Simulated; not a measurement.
Computed with an electronic-structure code, DFT PBE, scalar-relativistic, plane waves, PAW. Cutoff 420 eV, Γ-centred meshes of about 0.25 Å⁻¹ or finer for metals and 0.3 Å⁻¹ for insulators (2π included), Gaussian smearing. No spin polarisation.

These are static total energies at zero pressure.

Two forms of Sb2O were relaxed alike.

A.

Space group P6_3/mmc (No. 194). a = 5.237 Å, b = 5.237 Å, c = 7.953 Å, α = 90.00°, β = 90.00°, γ = 120.00°
| atom | site | symmetry | x | y | z |
| --- | --- | --- | --- | --- | --- |
| Sb | 4f | 3m. | 0.3333 | 0.6667 | 0.4997 |
| O | 2c | -6m2 | 0.3333 | 0.6667 | 0.2500 |

B.

Space group P4/nmm:1 (No. 129). a = 4.207 Å, b = 4.207 Å, c = 7.608 Å, α = 90.00°, β = 90.00°, γ = 90.00°
```json
{"atom": "Sb", "site": "2c", "symmetry": "4mm", "x": "0.5000", "y": "0.0000", "z": "0.1392"}
{"atom": "Sb", "site": "2b", "symmetry": "-4m2", "x": "0.5000", "y": "0.5000", "z": "0.5000"}
{"atom": "O", "site": "2a", "symmetry": "-4m2", "x": "0.0000", "y": "0.0000", "z": "0.0000"}
```

Task: Which would you expect to be lower, and how large is the difference?

Result: B is lower, by 24 meV/atom. A has space group P6_3/mmc (No. 194), 31.5 Å³/atom and no gap on its mesh; B has space group P4/nmm (No. 129), 22.4 Å³/atom and no gap. Counting O atoms around Sb (those within 1.25 times the shortest such distance or 1.15 times the sum of covalent radii, 1.27 where that leaves under three; the shortest distance is added where it exceeds 1.18 times the sum of covalent radii; a slash parts the counts of unlike sites), A has Sb 1 and B has Sb 2 from 3.8 Å/4. A and B both hold Sb–Sb nets. The denser one is the lower, and pressure would at first widen the difference. Both come from trial cells of a structure search, whose lowest cell (P1, 25.6 Å³/atom) lies 43 meV/atom below the lower of the two.

For metals, differences of a few meV/atom aren't resolved. Spin–orbit coupling, which can matter for Sb, is left out. The zero gap of P4/nmm may come from the functional, which often closes small gaps, or the cell may be a true semimetal. Cells relaxed within their symmetry can be saddle points. Some structure types and database cells were kept out of the candidates from the start, so a known form may be missing.

Timing: 3 of the runs behind this (PBE cell relaxation; inputs of 3 to 6 atoms) took 20 s to 4 min of wall time each, on one thread of AMD EPYC 9R45 (Zen 5). Launch command: `dft run input.yaml --threads 1 --pin off --max-ram 2560MiB --backend cpu --events-out ev --progress --plain --runs-dir out`. The hosts were shared with other jobs. The program was a development build.
